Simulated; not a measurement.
Input

```yaml
crystal:
  lattice:
    - [2.399568643, 0.0, 0.0]
    - [-1.1997843215, 2.078087403, 0.0]
    - [0.0, 0.0, 3.8656883379]
  atoms:
    - { symbol: Co, position: [0.3333333333, 0.6666666667, 0.25] }
    - { symbol: Co, position: [0.6666666667, 0.3333333333, 0.75] }
hamiltonian:
  xc: lda
  pseudopotentials:
    kind: paw
    paw:
      Co: "pseudopotentials/Co.paw"
basis:
  ecutwfc: 420
  fft_grid_basis: typed
kpoints:
  mp_grid: { grid: [15, 15, 8], shift: [0, 0, 0] }
magnetization:
  spin_polarized: false
scf:
  occupations: { method: gaussian, width: 0.01 }
  lower_state_search: "off"
output:
  stress: true
```

Output

```
Warning: the record states the generating functional pbe (its physics header spells it `PBE`), which answers neither for hamiltonian.xc's functional nor for the lda family's — results may be inconsistent (PPs are generated against a specific XC)
Engine: dft, aarch64-unknown-linux-gnu
Pseudopotentials: kind: paw
Pseudopotential: Co, paw, valence charge 17, recommended cutoff 420 eV (normal) 
Functional definition: SPW92
  exchange = slater_x
  correlation = pw_c
Crystal: 2 atoms, lattice volume = 19.276 Å³
Basis set: ecut = 420 eV, 379 PW (Γ)
Bands: 21, of which v1, the nominal top of the filled ones, is band 17 counted from 1 (16 counted from 0)
Symmetry: 24 space group operations
Space group: P63/mmc (ITA 194), of the structure as read, at distance tolerance 2.7e-5 Å
k-points: 135 of 1800
Non-local potential: Co, projectors of the file, l = 0: 3, l = 1: 2, l = 2: 3, l = 3: 1
PAW form: soft (Blöchl's): semilocal exchange-correlation on the pseudo side does not see the compensation charge
PAW frozen core: Co, regenerated for the run's functional, and the local potential with it (the file was generated under x = pbe(κ = 0.804, μ = 0.2195149727645171), c = pbe(β = 0.06672455060314922))
PAW one-centre angular grid: Co, 590 points (default); XC on 64 Gauss nodes
Initial density: superposition of atomic densities (neutral atoms: chi_scale 0, normalization atom), corrected by the library's trained network
Initial wavefunctions: pseudopotential atomic-orbital guess
Functional: x = slater, c = lda
SCF iter   1: F=—  HF=-10125.327865 eV  |F-HF|=—  |Δ(HF+E_count)|=         —  Δρ=2.60e-2  dr2=5.54e-2  ethr=1.77e-3  ⟨swp⟩=4.9  Hψ=11146  notcnv=0
SCF iter   2: F=—  HF=-10125.317796 eV  |F-HF|=—  |Δ(HF+E_count)|=   1.01e-2  Δρ=9.27e-3  dr2=6.81e-3  ethr=1.63e-4  ⟨swp⟩=3.1  Hψ=5588  notcnv=0  defer=47
SCF iter   3: F=—  HF=-10125.316628 eV  |F-HF|=—  |Δ(HF+E_count)|=   1.17e-3  Δρ=1.19e-3  dr2=9.32e-5  ethr=2.00e-5  ⟨swp⟩=2.1  Hψ=4353  notcnv=0  defer=47
SCF iter   4: F=—  HF=-10125.316612 eV  |F-HF|=—  |Δ(HF+E_count)|=   1.64e-5  Δρ=1.94e-4  dr2=1.78e-6  ethr=2.74e-7  ⟨swp⟩=2.0  Hψ=5323  notcnv=0  defer=47
SCF iter   5: F=—  HF=-10125.316612 eV  |F-HF|=—  |Δ(HF+E_count)|=   6.64e-7  Δρ=4.97e-5  dr2=1.11e-7  ethr=5.24e-9  ⟨swp⟩=2.0  Hψ=5062  notcnv=0  defer=47
SCF iter   6: F=-10125.316612 eV  HF=-10125.316612 eV  |F-HF|=7.75e-9  |Δ(HF+E_count)|=   4.57e-8  Δρ=1.37e-5  dr2=9.61e-9  ethr=2.94e-10  ⟨swp⟩=4.3  Hψ=10228  notcnv=0
SCF 1 converged in 6 iterations: F = -10125.316612 eV  dr2 = 9.61e-9
SCF converged after 6 iterations
Free energy (F): -10125.316612 eV
Harris-Foulkes:  -10125.316612 eV  (|F-HF|=7.75e-9)
Internal energy: -10125.316368 eV  (E = F + TS)
E sigma→0 (E₀):  -10125.316490 eV
Entropy (-TS):   -0.000244 eV (-0.122 meV/atom)
Fermi energy:    21.119204 eV
--- Per-component energies (eV) ---
  E_band       = -406.935841
  E_kinetic    = 916.097845
  E_local      = -5328.459310  (includes V_loc(G=0)·N_el)
  E_nonlocal   = 915.675341
  E_hartree    = 2239.899198
  E_xc         = -318.291812
  E_vxc        = -413.248382  (∫ρ·V_xc dr)
  E_paw        = -2903.520196  (= ΣΔE_a)
  E_vpaw       = -976.806867  (= ΣTr[D̂ρ^β])
  E_aug_tail   = 0.000062  (compensation charges beyond the density's cutoff)
  E_ewald      = -5647.553998
  E_core_change = 0.836501  (= ΣΔE_core)
  E_smearing   = -0.000244  (= −TS)
  E_closure    = -0.000000  (closes the sum)
  Σ components = -10125.316612   (vs F -10125.316612, Δ=0.00e0)
--- Stress (GPa, compression-positive) ---
       -1.040640       0.000000      -0.000000
        0.000000      -1.040640      -0.000000
       -0.000000      -0.000000      -1.063045
  P = ⅓ Tr σ = -1.0481 GPa (-10.481 kbar)
```

Command:

```sh
dft run input.yaml --threads 2 --pin off --max-ram 5120MiB --backend cpu --events-out ev --progress --plain --runs-dir out
```

On 2 threads of Arm Neoverse N1 (shared host) this took about 2.6 s of wall time and 4.8 s of CPU time, with 0.32 GiB at the peak.
